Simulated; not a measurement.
Computed with an electronic-structure code, DFT PBE, scalar-relativistic, plane waves, PAW. Settings: cutoff 420 eV, Γ-centred meshes spaced at most about 0.3 Å⁻¹, and about 0.25 Å⁻¹ or finer for metals (2π included), Gaussian smearing. No spin polarisation.

All energies are static (0 K, no zero-point motion).

Task: Order these relaxed structures of Ge7As by energy, lowest first, with the energy over the lowest of them.
A.

Space group R-3m:H (No. 166). a = 8.178 Å, b = 8.178 Å, c = 20.426 Å, α = 90.00°, β = 90.00°, γ = 120.00°
```tsv
atom	site	symmetry	x	y	z
Ge	6c	3m	0.6667	0.3333	0.7716
Ge	18h	.m	0.8323	0.1677	0.7287
Ge	18h	.m	0.1641	0.8359	0.7723
As	6c	3m	0.3333	0.6667	0.7323
```

B.

Space group P-3m1 (No. 164). a = 4.037 Å, b = 4.037 Å, c = 27.004 Å, α = 90.00°, β = 90.00°, γ = 120.00°
```csv
atom,site,symmetry,x,y,z
Ge,2c,3m.,0.0000,0.0000,0.6756
Ge,2c,3m.,0.0000,0.0000,0.5832
Ge,2d,3m.,0.3333,0.6667,0.7990
Ge,2d,3m.,0.3333,0.6667,0.7065
Ge,2d,3m.,0.6667,0.3333,0.9226
Ge,2d,3m.,0.6667,0.3333,0.8302
Ge,2c,3m.,0.0000,0.0000,0.0462
As,2d,3m.,0.3333,0.6667,0.4558
```

Result: B (0 meV/atom), A (51 meV/atom). Counting Ge atoms around As (those within 1.25 times the shortest such distance or 1.15 times the sum of covalent radii): B has As 3; A has As 3. B holds Ge–Ge nets (shortest 2.48 Å); A holds Ge–Ge bonds in all directions (shortest 2.49 Å). Both come from invented guesses.

Weakly bound directions are ill-defined at this level, which has no dispersion term (P-3m1), and this can change margins and order among such cells. Cells relaxed within their symmetry can be saddle points. Some candidate types were left out of the draw beforehand, so a known form may be missing.
